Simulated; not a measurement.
## Zr2Al: checking an input

The cell (6 atoms) is Zr2Al as a generated cell with substituted elements and displaced atoms (not relaxed).

Computed with a development build ahead of 0.2.0, DFT, PBE, PAW, plane waves, scalar-relativistic.

```yaml
crystal:
  lattice:
    - [-3.051295, 3.049146, 2.590571]
    - [3.07955, -3.041245, 2.61446]
    - [3.104828, 3.094778, -2.581297]
  atoms:
    - { symbol: Al, position: [0.257066, 0.266434, 0.019004] }
    - { symbol: Al, position: [0.767672, 0.757881, 0.015858] }
    - { symbol: Zr, position: [0.651176, 0.136478, 0.831422] }
    - { symbol: Zr, position: [0.161405, 0.337972, 0.511206] }
    - { symbol: Zr, position: [0.320452, 0.82384, 0.147244] }
    - { symbol: Zr, position: [0.825687, 0.65496, 0.503536] }
hamiltonian:
  xc: pbe
  pseudopotentials: { kind: paw }
basis:
  ecutwfc: 420
kpoints:
  mp_grid: { grid: [5, 5, 5] }
scf:
  occupations: { method: fermi_dirac, width: 0.1 }
  lower_state_search: "off"
  algorithm: density_mixing
  max_iter: 100
  mixing: { algorithm: broyden, ndim: 8, beta: 1.2 }
output:
  forces: true
  stress: true
```

Launched as:
```sh
dft run input.yaml --threads 2 --pin off --max-ram 5120MiB --backend cpu --events-out ev --progress --plain --runs-dir out
```

Machine: 2 threads of Arm Neoverse V2 (shared host).

Problem. Does the program run this input?

Solution. No, it refuses it: invalid value for `scf.mixing.beta`: must be finite and in (0, 1]; got 1.2

Problem. What has to change?

Solution. The setting at fault is “Broyden, β 1.2, history 8”: with the default settings (MSR1 mixing, preconditioner Kerker) the same cell converges in 7 iterations, with no gap on the k-mesh. Changes that cure it: β lowered to 0.3 (8 iterations).
